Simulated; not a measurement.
Theory: DFT PBE, scalar-relativistic, plane waves, PAW. Settings: cutoff 420 eV, Γ-centred meshes spaced at most about 0.3 Å⁻¹, and about 0.25 Å⁻¹ or finer for metals (2π included), Gaussian smearing. No spin polarisation in the final relaxations.

Energies over the elements count from the elements' standard structures at the same level, with no fitted energy shifts.

A relaxed structure of Al3Ni has 14.26 Å³/atom, −0.20 eV/atom against the elements, no gap on its mesh:

```
Al Ni
1.0
     2.62649   -3.79736    0.00000
     2.62649    3.79736    0.00000
     0.00000    0.00000    2.86032
Al Ni
3 1
Direct
  0.00000 0.50000 0.50000
  0.50000 0.00000 0.50000
  0.50000 0.50000 0.00000
  0.00000 0.00000 0.00000
```

Question: Cu takes the place of Ni on the same sites, and the cell is relaxed. What changes?

Answer: Al3Cu has a = 5.480 Å, b = 7.790 Å, c = 2.834 Å: 15.12 Å³/atom, −0.05 eV/atom against the elements, no gap on its mesh. The volume per atom changes by +6.0 % and the formation energy by +0.16 eV/atom (from unrounded values). Covalent radii: Ni 1.24 Å, Cu 1.32 Å; electronegativities 1.91 and 1.90. The cell follows the size of the atom. Al on a site of symmetry mmm is surrounded by 2 Cu at 2.74 Å and 10 Al at 2.77–2.83 Å; Al on a site of symmetry 2/m is surrounded by 8 Al at 2.74–2.83 Å and 4 Cu at 2.77 Å; Cu has 10 Al at 2.74–2.77 Å and 2 Cu at 2.83 Å.

```cif
data_structure
_symmetry_space_group_name_H-M 'Cmmm'
_symmetry_Int_Tables_number 65
_cell_length_a 5.4801
_cell_length_b 7.7902
_cell_length_c 2.8337
_cell_angle_alpha 90.000
_cell_angle_beta 90.000
_cell_angle_gamma 90.000
_cell_volume 120.97
loop_
_atom_site_label
_atom_site_type_symbol
_atom_site_symmetry_multiplicity
_atom_site_Wyckoff_symbol
_atom_site_fract_x
_atom_site_fract_y
_atom_site_fract_z
_atom_site_occupancy
Al1 Al 2 a 0.00000 0.00000 0.00000 1
Al2 Al 4 f 0.25000 0.25000 0.50000 1
Cu1 Cu 2 b 0.50000 0.00000 0.00000 1
```

The two cells were relaxed from separate starts that ended on the same group and sites; neither need be the stable form of its compound. Trial moments died out on the coarse mesh in Al3Ni Cmmm; another magnetic start might hold.

Wall time of the runs with 4 atoms in the input, where recorded: PBE single point, 18 s; PBE cell relaxation (2 runs), 5.6 to 8.3 min each. They ran on one thread of Intel Xeon at 2.5 GHz (Skylake/Cascade Lake). Launch command: `dft run input.yaml --threads 1 --pin off --max-ram 2560MiB --backend cpu --events-out ev --progress --plain --runs-dir out`. This isn't a like-for-like benchmark. The hosts were shared, and the program was a development build.
